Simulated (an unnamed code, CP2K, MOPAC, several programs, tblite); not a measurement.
Energy against volume for In2PN as one 8-atom ordering (I-42d) on the zincblende lattice, at fixed shape and fractional coordinates, computed by several methods (PBE and r2SCAN, where shown, with plane waves in the unnamed code); the cell shown is that of r2SCAN. With free coordinates or axes held, a curve is too stiff, and on another method's shape its minimum isn't the method's own volume. It is tetragonal, I-42d (No. 122); a = 5.474 Å, c = 10.710 Å in the conventional setting, 20.06 Å³ an atom. N is surrounded by 4 In at 2.19 Å; In is surrounded by 2 N at 2.19 Å and 2 P at 2.54 Å; P is surrounded by 4 In at 2.54 Å. Computed, not measured; no magnetism was allowed, and whether the structure is a known phase isn't checked. Energies count from each curve's lowest point; fits are third-order Birch-Murnaghan.

```
N In P
1.0
    -2.73688    2.73688    5.35518
     2.73688   -2.73688    5.35518
     2.73688    2.73688   -5.35518
N In P
2 4 2
Direct
  0.00000 0.00000 0.00000
  0.25000 0.75000 0.50000
  0.62500 0.67951 0.55451
  0.92951 0.37500 0.05451
  0.12500 0.07049 0.44549
  0.32049 0.87500 0.94549
  0.50000 0.50000 0.00000
  0.75000 0.25000 0.50000
```

**Question.** r2SCAN, on the shape of its own relaxed cell, gives
```
V (Å³/atom)  E (meV/atom)
     18.853         24.45
     19.455          5.76
     20.057          0.00
     20.658          5.17
     21.260         19.52
```
What equilibrium volume and bulk modulus follow?

**Answer.** V₀ = 20.06 Å³ an atom and B₀ = 97 GPa.

PBE/DZVP (CP2K), on the shape of the cell shown:
```csv
V (Å³/atom),E (meV/atom)
17.650,175.91
18.853,60.00
20.057,7.26
21.260,0.00
22.463,25.60
```
V₀ = 20.88 Å³ an atom and B₀ = 83 GPa.

PM7 (MOPAC), on the shape of the cell shown, as a cluster of 64 atoms at the zone centre:
```tsv
V (Å³/atom)	E (meV/atom)
17.650	1467.02
18.853	874.42
20.057	458.88
21.260	177.49
22.463	0.00
```
The lowest point is an end point, so the minimum isn't bracketed.

PBE/SZV (CP2K), on the shape of the cell shown:
```
V (Å³/atom)  E (meV/atom)
     17.650        265.21
     18.853        112.92
     20.057         31.24
     21.260          0.00
     22.463          5.64
```
V₀ = 21.64 Å³ an atom and B₀ = 79 GPa.

GFN2-xTB (tblite), on the shape of the cell shown, as a cluster of 64 atoms at the zone centre:
```tsv
V (Å³/atom)	E (meV/atom)
17.650	144.12
18.853	72.95
20.057	41.37
21.260	21.04
22.463	0.00
```
The lowest point is an end point, so the minimum isn't bracketed.

Wall-clock times, where recorded: r2SCAN single point in the unnamed code (5 runs, 8 atoms), 23 to 25 s each on 2 threads. They ran on Arm Neoverse V1. Each time covers all that its run computed. The hosts were shared, so the times are rough. The unnamed code was a development build.
